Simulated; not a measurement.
The calculation used DFT PBE, scalar-relativistic, plane waves, PAW, and for the lanthanide a 4f-in-core norm-conserving potential. Settings: cutoff 770 eV, Γ-centred meshes spaced at most about 0.3 Å⁻¹, and about 0.25 Å⁻¹ or finer for metals (2π included), Gaussian smearing. No spin polarisation.

All energies are static (0 K, no zero-point motion).

Two forms of Ba4Er were relaxed alike.

A.

```cif
data_structure
_symmetry_space_group_name_H-M 'I4/mmm'
_symmetry_Int_Tables_number 139
_cell_length_a 11.3016
_cell_length_b 11.3016
_cell_length_c 4.4523
_cell_angle_alpha 90.000
_cell_angle_beta 90.000
_cell_angle_gamma 90.000
_cell_volume 568.68
loop_
_atom_site_label
_atom_site_type_symbol
_atom_site_symmetry_multiplicity
_atom_site_Wyckoff_symbol
_atom_site_fract_x
_atom_site_fract_y
_atom_site_fract_z
_atom_site_occupancy
Ba1 Ba 8 i 0.22887 0.50000 0.50000 1
Er1 Er 2 b 0.00000 0.00000 0.50000 1
```

B.

```cif
data_structure
_symmetry_space_group_name_H-M 'I4/m'
_symmetry_Int_Tables_number 87
_cell_length_a 10.9506
_cell_length_b 10.9506
_cell_length_c 4.5020
_cell_angle_alpha 90.000
_cell_angle_beta 90.000
_cell_angle_gamma 90.000
_cell_volume 539.85
loop_
_atom_site_label
_atom_site_type_symbol
_atom_site_symmetry_multiplicity
_atom_site_Wyckoff_symbol
_atom_site_fract_x
_atom_site_fract_y
_atom_site_fract_z
_atom_site_occupancy
Ba1 Ba 8 h 0.91584 0.72429 0.00000 1
Er1 Er 2 b 0.00000 0.00000 0.50000 1
```

Problem. Which form is favoured at zero pressure, and by what margin per atom?

Solution. B is lower, by 132 meV/atom. A has space group I4/mmm (No. 139), 56.9 Å³/atom and no gap on its mesh; B has Ba and Er ordered on bcc sites, space group I4/m (No. 87), 54.0 Å³/atom and no gap. Counting all near atoms (those within 1.25 times the shortest distance at each site; a plus sign parts nearer from farther groups), A has Ba 2+8, Er 8+2 and B has Ba 2+10, Er 8+2. The denser one is the lower, and pressure would at first widen the difference. Even the lower one lies +0.16 eV/atom against the reference forms of the elements (uncorrected), so neither is stable at this level. In A, Ba is surrounded by 2 Er at 3.79 Å and 8 Ba at 4.28–4.45 Å; Er has 8 Ba at 3.79 Å and 2 Er at 4.45 Å. In B, around Ba lie 2 Er at 3.88 Å and 10 Ba at 4.31–4.50 Å; around Er lie 8 Ba at 3.88 Å and 2 Er at 4.50 Å. Origin: A, invented; B, invented, then shaken at random and relaxed again.

Cells relaxed within their symmetry can be saddle points.

The lanthanide is trivalent by construction, without f bands, f moments or other valences.
